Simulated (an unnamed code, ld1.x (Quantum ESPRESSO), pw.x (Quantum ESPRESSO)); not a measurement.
# Equation-of-state test of one ultrasoft potential (carbon)

C (Z = 6), ultrasoft, made with ld1.x (Quantum ESPRESSO) 7.5 (PBE, scalar-relativistic). Core [He], reference 2s2 2p0 (charge +2). Waves: 2s (bound): rcut 0.90, rcutus 1.00 bohr; 2s channel at 2.15 Ry: rcut 0.90, rcutus 1.00 bohr; 2p (bound, empty): rcut 1.35, rcutus 1.90 bohr; 2p channel at -1.75 Ry: rcut 1.35, rcutus 1.90 bohr; 3d channel at 0.15 Ry: rcut 1.60, rcutus 1.90 bohr; 3d channel at 1.05 Ry: rcut 1.60, rcutus 1.90 bohr. Local part: all-electron potential smoothed inside 1.75 bohr (lloc = -1). Core correction: none. Augmentation charge: built from norm-conserving waves at rcut, not smoothed further.

Atomic tests: cutoffs needed: 30 Ry and 40 Ry (the cutoffs (Ry, on a coarse ladder) from which the occupation-weighted sum of valence levels, in a spherical-Bessel basis at the reference potential, stays within 10 and 1 mRy of its value at 400 Ry); ghost test: no extra level below or beside the all-electron valence levels (s, p, d, f tested) (spherical-Bessel basis up to 400 Ry, 20 bohr box); largest excitation error: +415 meV (all-electron minus pseudo) for 2s0 2p4, out of 7 test configurations.

Crystal test: fcc C in pw.x 7.5, no spin, 18³ k-points, Fermi–Dirac smearing 0.01 Ry, cutoffs 50/600 Ry. The reference is all-electron LAPW (unnamed code) with the same functional, mesh and smearing; V0 and B0 come from Birch–Murnaghan fits to the pressures at five volumes. Errors are pseudo minus all-electron; Δ is the rms difference of the E(V) curves that follow from these fits, minima aligned, over ±6 % about the mean V0. Mesh and smearing are coarse, so the numbers serve the comparison and aren't converged zero-temperature values; the lattice is a test structure that the element need not adopt.

All-electron: a0 = 3.083 Å (V0 = 7.33 Å³/atom), B0 = 151.8 GPa.

Question: How far does the potential miss the all-electron equation of state?

Answer: mean pressure error (GPa): -2.05; a0 (Å): 3.068; a0 error (%): -0.48; B0 error (%): +1.1; Δ (meV/atom): 3.5.

```tsv
V (Å³/atom)	P all-electron (GPa)	P pseudo (GPa)
7.083	5.44	3.08
7.270	1.19	-1.00
7.456	-2.58	-4.62
7.642	-5.94	-7.84
7.829	-8.92	-10.69
```

Question: At the middle volume, how do free energy and pressure move when the wave cutoff is lowered (ecutrho held at 600 Ry)?

Answer:

```
cutoff (Ry)  shift of F (meV/atom)  shift of P (GPa)
         22                 +302.1            -14.86
         30                  +74.0             -6.00
         40                   +5.5             -0.91
```

Input at the middle volume:

```
&control
  calculation='scf', prefix='x', pseudo_dir='./', outdir='./tmp', tstress=.true., disk_io='low'
/
&system
  ibrav=0, nat=1, ntyp=1, ecutwfc=50, ecutrho=600, nbnd=9,
  occupations='smearing', smearing='fd', degauss=0.01
/
&electrons
  conv_thr=1e-09, mixing_beta=0.4, electron_maxstep=70
/
ATOMIC_SPECIES
C 1.0 C.UPF
CELL_PARAMETERS angstrom
  0.00000000 1.55057211 1.55057211
  1.55057211 0.00000000 1.55057211
  1.55057211 1.55057211 0.00000000
ATOMIC_POSITIONS crystal
C 0.0000 0.0000 0.0000
K_POINTS automatic
18 18 18 0 0 0
```

```bash
pw.x < C.scf.in > C.scf.out
```

Lines of the output:

```
Message from routine setup:
     using ibrav=0 with symmetry is DISCOURAGED, use correct ibrav instead
     lattice parameter (alat)  =       4.1439  a.u.
     unit-cell volume          =      50.3156 (a.u.)^3
     number of electrons       =         4.00
     number of Kohn-Sham states=            9
     kinetic-energy cutoff     =      50.0000  Ry
     charge density cutoff     =     600.0000  Ry
     scf convergence threshold =      1.0E-09
     Exchange-correlation= PBE
     number of k points=   195  Fermi-Dirac smearing, width (Ry)=  0.0100
     iteration #  1     ecut=    50.00 Ry     beta= 0.40
     total energy              =     -11.11571239 Ry
     estimated scf accuracy    <       0.13999248 Ry
     iteration #  2     ecut=    50.00 Ry     beta= 0.40
     total energy              =     -11.10679217 Ry
     estimated scf accuracy    <       0.04000113 Ry
     iteration #  3     ecut=    50.00 Ry     beta= 0.40
     total energy              =     -11.10962515 Ry
     estimated scf accuracy    <       0.00015068 Ry
     iteration #  4     ecut=    50.00 Ry     beta= 0.40
     total energy              =     -11.10963273 Ry
     estimated scf accuracy    <       0.00009755 Ry
     iteration #  5     ecut=    50.00 Ry     beta= 0.40
     total energy              =     -11.10964016 Ry
     estimated scf accuracy    <       0.00000004 Ry
     iteration #  6     ecut=    50.00 Ry     beta= 0.40
     the Fermi energy is     9.9131 ev
!    total energy              =     -11.10964028 Ry
     estimated scf accuracy    <          6.7E-10 Ry
     smearing contrib. (-TS)   =      -0.00174542 Ry
     The total energy is F=E-TS. E is the sum of the following terms:
     one-electron contribution =       4.16768232 Ry
     hartree contribution      =       0.42418487 Ry
     xc contribution           =      -3.18203644 Ry
     ewald contribution        =     -12.51772560 Ry
     convergence has been achieved in   6 iterations
          total   stress  (Ry/bohr**3)                   (kbar)     P=      -46.24
```

The run at the middle volume (195 k-points, 6 iterations) took about 4.5 s on one core of a shared host (Neoverse-V2, 96 threads, 742 GiB, load 66).
